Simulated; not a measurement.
## Energy ranking of MgHgBr₃ structures

All numbers below come from an electronic-structure code, DFT PBE, scalar-relativistic, plane waves, PAW. All cells share a 420 eV cutoff and Γ-centred k meshes spaced at most about 0.3 Å⁻¹ (about 0.25 or finer for metals, 2π included). No spin polarisation.

Energies over the elements count from the elements' standard structures at the same level, with no fitted energy shifts. The references include crystalline Br and crystalline Hg.

Temperature and zero-point effects are left out. Only the structures computed here compete, so a lower one can exist. No dispersion correction is applied, so the spacing and binding between layers, chains or molecules are poorly described (P4mm, P-62m), and this can change margins and order among such cells. These runs have no spin–orbit coupling, which can matter for Hg. In Pm-3m at 29.7 Å³/atom, P4mm, Pm-3m at 34.0 Å³/atom, P-62m an odd number of electrons in the primitive cell allows no gap without spin; a larger cell or a magnetic state could open one. The reference form of Br is held partly by dispersion forces, which this level lacks.

Invented guesses were relaxed alike, and ends that match in structure were merged. ΔE counts from the first row. Coordination counts Br atoms around Hg and Mg (those within 1.25 times the shortest such distance or 1.15 times the sum of covalent radii; the shortest distance is added where it is long for a bond). The ends were matched against large subsets of the Crystallography Open Database and the Materials Project, so a missing match doesn't prove that a structure is unreported.

```csv
#,reached from,type and space group,atoms,Å³/atom,coordination,ΔE (meV/atom),gap on mesh (eV),in databases
1,CsCaBr3 type (Pm-3m),"cubic perovskite, Pm-3m (No. 221)",5,29.7,"Mg 6, Hg 12 from 3.7 Å",0,0.00,no match
2,PrBPt3 type (P4mm),P4mm (No. 99),5,40.6,"Mg 4, Hg 1",143,0.00,no match
3,NaNiH3 type (Pm-3m),"cubic perovskite, Pm-3m (No. 221)",5,34.0,"Mg 12 from 3.9 Å, Hg 6",487,0.00,no match
4,random cell,P-62m (No. 189),5,55.2,"Mg 6 from 3.7 Å, Hg 3",585,0.00,no match
```

The lowest: Space group Pm-3m (No. 221), cubic, a = 5.295 Å. Mg has 6 Br at 2.65 Å; around Hg lie 12 Br at 3.74 Å (long contacts); Br is surrounded by 2 Mg at 2.65 Å, 4 Hg at 3.74 Å and 8 Br at 3.74 Å. Its energy over the elements is −0.74 eV/atom. It lies below the elements, which doesn't yet make it stable against other compounds or structures. An observed structure of this formula, if there is one, may be missing.

```
CELL_PARAMETERS angstrom
5.29482 0.00000 0.00000
0.00000 5.29482 0.00000
0.00000 0.00000 5.29482
ATOMIC_POSITIONS crystal
Mg 0.50000 0.50000 0.50000
Hg 0.00000 0.00000 0.00000
Br 0.50000 0.00000 0.50000
Br 0.50000 0.50000 0.00000
Br 0.00000 0.50000 0.50000
```

The second: Space group P4mm (No. 99), tetragonal, a = 5.045 Å, c = 7.978 Å. Mg has 4 Br at 2.62 Å; Hg is surrounded by 1 Br at 2.69 Å and 4 Br at 3.37 Å; Br on a site of symmetry 2mm is surrounded by 2 Mg at 2.62 Å and 2 Hg at 3.37 Å; Br on a site of symmetry 4mm has 1 Hg at 2.69 Å. Counting Br atoms around Hg and Mg, the first has Mg 6, Hg 12 from 3.7 Å and the second has Mg 4, Hg 1. Cells relaxed within their symmetry can be saddle points. Some types were kept out of the candidates beforehand, so the set may lack a known form.
